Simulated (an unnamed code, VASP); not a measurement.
## BeSe5: VASP beside the unnamed code

The input INCAR:

```
SYSTEM = BeSe5
PREC = Accurate
ENCUT = 600
EDIFF = 1E-6
ISMEAR = 0
SIGMA = 0.1
LREAL = .False.
LASPH = .True.
NELM = 100
ALGO = Normal
ISIF = 3
LWAVE = .False.
LCHARG = .False.
GGA = PE
IBRION = 2
NSW = 90
EDIFFG = -0.04
```

Contents of KPOINTS:

```
Automatic mesh
0
Gamma
  4 4 4
  0 0 0
```

POSCAR

```
BeSe5
1.0
    0.0000000000      4.2649855100      4.2649855100
    4.2649855100      0.0000000000      4.2649855100
    4.2649855100      4.2649855100      0.0000000000
Be Se
1 5
Direct
    0.0000000000      0.0000000000      0.0000000000
    0.2500000000      0.2500000000      0.2500000000
    0.1261565700      0.6246144800      0.6246144800
    0.6246144800      0.6246144800      0.6246144800
    0.6246144800      0.6246144800      0.1261565700
    0.6246144800      0.1261565700      0.6246144800
```

Input for the unnamed code:

```yaml
crystal:
  lattice:
    - [0.0, 4.26498551, 4.26498551]
    - [4.26498551, 0.0, 4.26498551]
    - [4.26498551, 4.26498551, 0.0]
  atoms:
    - { symbol: Be, position: [0.0, 0.0, 0.0] }
    - { symbol: Se, position: [0.25, 0.25, 0.25] }
    - { symbol: Se, position: [0.12615657, 0.62461448, 0.62461448] }
    - { symbol: Se, position: [0.62461448, 0.62461448, 0.62461448] }
    - { symbol: Se, position: [0.62461448, 0.62461448, 0.12615657] }
    - { symbol: Se, position: [0.62461448, 0.12615657, 0.62461448] }
basis:
  ecutwfc: 420
kpoints:
  mp_grid: { grid: [4, 4, 4] }
hamiltonian:
  xc: pbe
scf:
  occupations: { method: gaussian, width: 0.1 }
  lower_state_search: "off"
output:
  forces: true
  stress: true
  eigenvalues: true
relax:
  adjacent_minimum: "off"
  f_tol: 0.04
  max_steps: 70
  cell: { stress_tol: 0.4 }
```

Change from the starting cell: species swapped into the Be5Pd type (F-43m, No. 216).

Alike in both runs: task relaxation of cell and atoms; functional PBE; k mesh 4 × 4 × 4; occupations gaussian, width 0.1 eV; no spin polarisation.

|  | VASP | unnamed code |
| --- | --- | --- |
| version | VASP 6.6.1 | unnamed code |
| potentials or method | VASP PAW PBE potentials, release 64 (Be, Se) | scalar-relativistic, plane waves, PAW |
| plane-wave cutoff (eV) | 600 | 420 |
| valence electrons in the cell | 32 | 82 |

```csv
,VASP,unnamed code,unnamed code less VASP
"gap on the k mesh at the Fermi level, each at its own relaxed structure (eV)",none,none,-
relaxed volume (Å³/atom),21.63,21.55,-0.082
relaxed cell length with the largest relative difference (Å),5.683,5.676,-0.0072
energy change over the relaxation (meV/atom),-106,-106,-0.1
```

A gap of «none» marks a metal or a gap that the smearing closes. The two sets of potentials don't hold the same shells in valence.

Caveats: the volume moved by over 15 % (VASP).

Time and hardware:

- unnamed code: 19 s of wall time on 1 thread of an Intel Xeon at 2.8 GHz (Skylake/Cascade Lake), started by `dft run input.yaml --threads 1 --pin off --max-ram 2560MiB --backend cpu --events-out ev --progress --plain --runs-dir out`.

Each run was timed once on a host shared with other jobs, which can slow it. The unnamed code's time covers its whole relaxation, of 5 steps. The unnamed code was a development build. These times show the scale of the cost.
